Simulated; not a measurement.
input.yaml

```yaml
crystal:
  lattice:
    - [-1.7168235336, 1.7168235336, 1.7168235336]
    - [1.7168235336, -1.7168235336, 1.7168235336]
    - [1.7168235336, 1.7168235336, -1.7168235336]
  atoms:
    - { symbol: As, position: [0.0, 0.0, 0.0] }
hamiltonian:
  xc: blyp
  pseudopotentials:
    kind: paw
    paw:
      As: "pseudopotentials/As.paw"
basis:
  ecutwfc: 420
  fft_grid_basis: typed
kpoints:
  mp_grid: { grid: [14, 14, 14], shift: [0, 0, 0] }
magnetization:
  spin_polarized: false
scf:
  occupations: { method: fermi_dirac, width: 0.1 }
  lower_state_search: "off"
output:
  stress: true
```

Output

```
Engine: dft, x86_64-unknown-linux-gnu
Pseudopotentials: kind: paw
Pseudopotential: As, paw, valence charge 15, recommended cutoff 420 eV (normal) 
Functional definition: BLYP
  parameter beta = 0.0042
  parameter a = 0.04918
  parameter b = 0.132
  parameter c = 0.2533
  parameter d = 0.349
  exchange = b88_x(beta = beta)
  correlation = lyp_c(a = a, b = b, c = c, d = d)
Crystal: 1 atoms, lattice volume = 20.241 Å³
Basis set: ecut = 420 eV, 381 PW (Γ), exchange–correlation on 40×40×40 points (8 copies of the dense FFT grid, shifted against one another)
Bands: 12, of which v1, the nominal top of the filled ones, is band 8 counted from 1 (7 counted from 0)
Symmetry: 48 space group operations
Space group: Im-3m (ITA 229), of the structure as read, at distance tolerance 2.7e-5 Å
k-points: 104 of 2744
Non-local potential: As, projectors of the file, l = 0: 2, l = 1: 2, l = 2: 3, l = 3: 1
PAW form: soft (Blöchl's): semilocal exchange-correlation on the pseudo side does not see the compensation charge
PAW frozen core: As, regenerated for the run's functional, and the local potential with it (the file was generated under x = pbe(κ = 0.804, μ = 0.2195149727645171), c = pbe(β = 0.06672455060314922))
PAW one-centre angular grid: As, 590 points (default); XC on 64 Gauss nodes
Initial density: superposition of atomic densities (neutral atoms: chi_scale 0, normalization atom), corrected by the library's trained network
Initial wavefunctions: pseudopotential atomic-orbital guess
Functional: x = b88, c = lyp
SCF iter   1: F=—  HF=-4866.098963 eV  |F-HF|=—  |Δ(HF+E_count)|=         —  Δρ=9.18e-3  dr2=1.66e-2  ethr=1.77e-3  ⟨swp⟩=5.1  Hψ=7449  notcnv=0
SCF iter   2: F=—  HF=-4866.095178 eV  |F-HF|=—  |Δ(HF+E_count)|=   3.79e-3  Δρ=5.61e-3  dr2=6.72e-3  ethr=1.11e-4  ⟨swp⟩=1.0  Hψ=2080  notcnv=0
SCF iter   3: F=—  HF=-4866.093145 eV  |F-HF|=—  |Δ(HF+E_count)|=   2.03e-3  Δρ=1.30e-3  dr2=3.89e-4  ethr=4.48e-5  ⟨swp⟩=2.0  Hψ=2019  notcnv=0
SCF iter   4: F=—  HF=-4866.092831 eV  |F-HF|=—  |Δ(HF+E_count)|=   3.14e-4  Δρ=7.29e-4  dr2=7.54e-5  ethr=2.59e-6  ⟨swp⟩=2.0  Hψ=2018  notcnv=0
SCF iter   5: F=—  HF=-4866.092823 eV  |F-HF|=—  |Δ(HF+E_count)|=   8.82e-6  Δρ=1.57e-4  dr2=5.16e-6  ethr=5.03e-7  ⟨swp⟩=2.0  Hψ=2017  notcnv=0
SCF iter   6: F=—  HF=-4866.092817 eV  |F-HF|=—  |Δ(HF+E_count)|=   5.22e-6  Δρ=3.36e-5  dr2=1.87e-7  ethr=3.44e-8  ⟨swp⟩=2.0  Hψ=2019  notcnv=0
SCF iter   7: F=-4866.092817 eV  HF=-4866.092817 eV  |F-HF|=1.82e-12  |Δ(HF+E_count)|=   2.14e-8  Δρ=4.55e-6  dr2=2.88e-9  ethr=6.67e-10  ⟨swp⟩=4.0  Hψ=3871  notcnv=0
SCF 1 converged in 7 iterations: F = -4866.092817 eV  dr2 = 2.88e-9
SCF converged after 7 iterations
Free energy (F): -4866.092817 eV
Harris-Foulkes:  -4866.092817 eV  (|F-HF|=1.82e-12)
Internal energy: -4866.073215 eV  (E = F + TS)
E sigma→0 (E₀):  -4866.083016 eV
Entropy (-TS):   -0.019602 eV (-19.602 meV/atom)
Fermi energy:    11.774680 eV
--- Per-component energies (eV) ---
  E_band       = -213.735290
  E_kinetic    = 102.373888
  E_local      = -1508.290475  (includes V_loc(G=0)·N_el)
  E_nonlocal   = -673.600566
  E_hartree    = 854.129016
  E_xc         = -77.699451
  E_vxc        = -76.874829  (∫ρ·V_xc dr)
  E_paw        = -1846.227553  (= ΣΔE_a)
  E_vpaw       = 234.397098  (= ΣTr[D̂ρ^β])
  E_aug_tail   = 0.000007  (compensation charges beyond the density's cutoff)
  E_ewald      = -1716.953702
  E_core_change = 0.195620  (= ΣΔE_core)
  E_smearing   = -0.019602  (= −TS)
  E_closure    = -0.000000  (closes the sum)
  Σ components = -4866.092817   (vs F -4866.092817, Δ=0.00e0)
--- Stress (GPa, compression-positive) ---
        2.508411      -0.000000       0.000000
        0.000000       2.508411       0.000000
        0.000000      -0.000000       2.508411
  P = ⅓ Tr σ = 2.5084 GPa (25.084 kbar)
```

Cost: the BLYP equation of state behind this took 0.53 s on 2 threads (processor not recorded). The program was a development build.
